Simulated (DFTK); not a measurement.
# TePt (P-6m2) in DFTK: reference runs

Aim: a first look at TePt with PBE, on the cell as given.

Program: DFTK 0.8.2. These are calculated values, not measurements. Logs are shortened: lines on timing, memory, paths and dates and some standing lists are left out, and cuts for length are marked.

**1. The structure**

It takes space group P-6m2 (No. 187, hexagonal). Conventional cell: a = 3.955 Å, b = 3.955 Å, c = 3.860 Å, α = 90.00°, β = 90.00°, γ = 120.00°. Around Pt (site symmetry -6m2) lie 6 Te at 2.99 Å. Around Te (site symmetry -6m2) lie 6 Pt at 2.99 Å.

Measurements of this composition are mostly on another form, of space group No. 166.

**2. Single point, PBE**

The input, run.jl:

```julia
using DFTK
using PseudoPotentialData
using Unitful, UnitfulAtomic
using LinearAlgebra, Printf
include("save.jl")
disable_threading()

# lattice vectors are the columns
lattice = austrip(1u"Å") * [    3.95487585    -1.97743793            0.0;
                      0.0     3.42502296            0.0;
                      0.0            0.0     3.85976289]
symbols   = [:Pt, :Te]
positions = [[0.0, 0.0, 0.0],
             [0.6666666667, 0.3333333333, 0.5]]
pseudopotentials = PseudoFamily("dojo.nc.sr.pbe.v0_4_1.standard.upf")
elements = Dict(s => ElementPsp(s, pseudopotentials) for s in unique(symbols))
atoms    = [elements[s] for s in symbols]

build_model(lattice, positions; symmetries=true) =
    model_DFT(lattice, atoms, positions;
              functionals=PBE(),
              temperature=austrip(0.05u"eV"),
              smearing=Smearing.FermiDirac(),
              symmetries)
Ecut  = 42.0  # hartree
kgrid = [8, 8, 7]
tol   = 1e-6
to_GPa = ustrip(uconvert(u"GPa", 1u"hartree/bohr^3"))

model = build_model(lattice, positions)
basis = PlaneWaveBasis(model; Ecut, kgrid)
display(basis)
scfres = self_consistent_field(basis;
                               tol,
                               nbandsalg=AdaptiveBands(model; n_bands_converge=22))
display(scfres.energies)
@printf "Fermi level: %.6f eV\n" ustrip(auconvert(u"eV", something(scfres.εF, NaN)))
forces = compute_forces_cart(scfres)
println("Forces (eV/Å)")
for (s, f) in zip(symbols, forces)
    @printf "%-3s %12.6f %12.6f %12.6f\n" s ustrip.(auconvert.(u"eV/Å", f))...
end
stress = compute_stresses_cart(scfres)
println("Stress (GPa)")
display(round.(stress * to_GPa; digits=4))
println("Levels at the first k-point (eV): ", round.(ustrip.(auconvert.(u"eV", scfres.eigenvalues[1][1:scfres.n_bands_converge])); digits=4))
save_scf!(scfres; forces, stress)
```

Potentials or basis: dojo.nc.sr.pbe.v0_4_1.standard.upf (PBE).

On the command line:

```console
$ julia --threads=1 run.jl  # save.jl only writes the numbers to a file and isn't shown; printed stress counts tension as positive; times include loading and compiling
```

What it wrote:

```text
PlaneWaveBasis discretization:

    Ecut                 : 42.0 Ha
    fft_size             : (45, 45, 45), 91125 total points
    kgrid                : MonkhorstPack([8, 8, 7])
    num.   red. kpoints  : 448
    num. irred. kpoints  : 60

    Discretized Model(gga_x_pbe+gga_c_pbe, 3D):
        lattice (in Bohr)    : [7.47363   , -3.73682  , 0         ]
                               [0         , 6.47236   , 0         ]
                               [0         , 0         , 7.29389   ]
        unit cell volume     : 352.82 Bohr³

        atoms                : PtTe
        pseudopot. family    : PseudoFamily("dojo.nc.sr.pbe.v0_4_1.standard.upf")

        num. electrons       : 34
        spin polarization    : none
        temperature          : 0.0018375 Ha
        smearing             : DFTK.Smearing.FermiDirac()

        terms                : Kinetic()
                               AtomicLocal()
                               AtomicNonlocal()
                               Ewald(nothing)
                               PspCorrection()
                               Hartree()
                               Xc(gga_x_pbe, gga_c_pbe)
                               Entropy()
n     Energy            log10(ΔE)   log10(Δρ)   Diag   Δtime
---   ---------------   ---------   ---------   ----   ------
  1   -235.4204216411                   -0.96    4.7    24.4s
  2   -235.4281932851       -2.11       -1.25    1.0    10.9s
  3   -235.4314202331       -2.49       -1.99    2.2    13.8s
  4   -235.4314522935       -4.49       -2.34    1.6    11.0s
  5   -235.4314616271       -5.03       -3.01    2.0    11.2s
  6   -235.4314625915       -6.02       -3.56    2.5    14.0s
  7   -235.4314626321       -7.39       -3.96    2.1    12.9s
  8   -235.4314626356       -8.45       -4.56    1.9    13.1s
  9   -235.4314626360       -9.40       -4.96    2.4    19.0s
 10   -235.4314626361      -10.12       -5.33    1.4    13.2s
 11   -235.4314626361      -10.77       -5.96    1.9    14.9s
 12   -235.4314626361      -12.11       -6.69    2.3    17.4s
Energy breakdown (in Ha):
    Kinetic             94.3286828
    AtomicLocal         -173.0483036
    AtomicNonlocal      -21.6486105
    Ewald               -146.2861415
    PspCorrection       6.0967203
    Hartree             53.4548063
    Xc                  -48.3281345
    Entropy             -0.0004819

    total               -235.431462636106
Fermi level: 7.352818 eV
Forces (eV/Å)
Pt     -0.000000    -0.000000     0.000000
Te     -0.000001     0.000001     0.000000
Stress (GPa)
3×3 StaticArraysCore.SMatrix{3, 3, Float64, 9} with indices SOneTo(3)×SOneTo(3):
  9.7797  -0.0     -0.0
 -0.0      9.7797  -0.0
  0.0      0.0     14.7973
Levels at the first k-point (eV): [-90.3785, -44.6061, -44.5023, -44.5023, -30.2095, -30.2072, -30.2072, -30.1972, -30.1972, -5.2784, 4.2245, 4.2245, 4.321, 5.2991, 5.2991, 5.8929, 7.7909, 8.2681, 8.2681, 13.5561, 13.9256, 13.9256]
```

Wall time 9.1 min (1 thread of AMD EPYC 7R43 (Zen 3), shared host); peak memory 2.6 GiB.

What came out:

```
Free energy            : -6406.4165 eV
Pressure               : -11.5 GPa
Band gap on the k mesh : none (metal or under the smearing width)
```

Spin-orbit coupling is left out, which matters for the levels of Pt, Te.
